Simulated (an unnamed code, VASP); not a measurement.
**One calculation of BP, two programs**

The input INCAR:

```
ALGO = Normal
DIPOL = 0.5 0.5 0.651
EDIFF = 1E-6
ENCUT = 520
GGA = PS
IDIPOL = 3
ISIF = 2
ISMEAR = 0
IVDW = 13
LASPH = T
LCHARG = F
LDIPOL = T
LREAL = F
LWAVE = F
NBANDS = 11
NELM = 100
PREC = Accurate
SIGMA = 0.04
```

KPOINTS

```
k-points
0
Gamma
  12 12 1
```

Contents of POSCAR:

```
BP
1.0
    3.1894747023      0.0000000000      0.0000000000
   -1.5947373512      2.7621661169      0.0000000000
    0.0000000000      0.0000000000     21.4000000000
B P
1 1
Direct
    0.3333333333      0.6666666667      0.6510493264
    0.0000000000      0.0000000000      0.6500358215
```

Input for the unnamed code:

```yaml
crystal:
  lattice:
    - [3.1894747023, 0.0, 0.0]
    - [-1.5947373512, 2.7621661169, 0.0]
    - [0.0, 0.0, 21.4]
  atoms:
    - { symbol: B, position: [0.3333333333, 0.6666666667, 0.6510493264] }
    - { symbol: P, position: [0.0, 0.0, 0.6500358215] }
basis:
  ecutwfc: 420
kpoints:
  mp_grid: { grid: [12, 12, 1] }
hamiltonian:
  xc: pbesol
  dispersion: d4
  pseudopotentials: { kind: paw, paw: { folder: soft_1 } }
scf:
  occupations: { method: gaussian, width: 0.04 }
  n_extra_bands: 6
  max_iter: 160
output:
  forces: true
  eigenvalues: true
  write_density: true
  write_potential: true
  elf: true
  volumetric_format: npy
efield:
  axis: 3
  dipole_correction: true
```

Alike in both runs: task single point; functional PBEsol; dispersion D4; k mesh 12 × 12 × 1; occupations gaussian, width 0.04 eV; no spin polarisation.

|  | VASP | unnamed code |
| --- | --- | --- |
| version | VASP 6.6.1 | unnamed code |
| potentials or method | VASP PAW PBE potentials, release 64 (B, P) | scalar-relativistic, plane waves, PAW |
| plane-wave cutoff (eV) | 520 | 420 |
| valence electrons in the cell | 8 | 8 |

The unnamed code gave:

```
gap on the k mesh at the Fermi level (eV) : 0.85
least direct gap on the mesh (eV)         : 0.85
rms of the force components (eV/Å)        : 0.033
```

Question: Estimate VASP's values.

Answer: gap on the k mesh at the Fermi level (eV): 0.86; least direct gap on the mesh (eV): 0.86; rms of the force components (eV/Å): 0.033.

Atom by atom the forces differ by 0.000 eV/Å (rms over components). The unnamed code warned: «pseudo_functional_mismatch».

Caveats: the PAW data sets were made with another functional, which shifts forces and pressure a little (VASP). A hybrid or GW would open this gap; PBEsol tends to underestimate it.

Cost of the runs:

- unnamed code: 2 s of wall time on 2 threads of an Intel Xeon 6975P-C (Granite Rapids), started by `dft run input.yaml --threads 2 --pin off --max-ram 5120MiB --backend cpu --events-out ev --progress --plain --runs-dir out`.

Each run was timed once on a host shared with other jobs, which can slow it. A run may also have computed things that aren't shown. The unnamed code was a development build. These times show the scale of the cost.
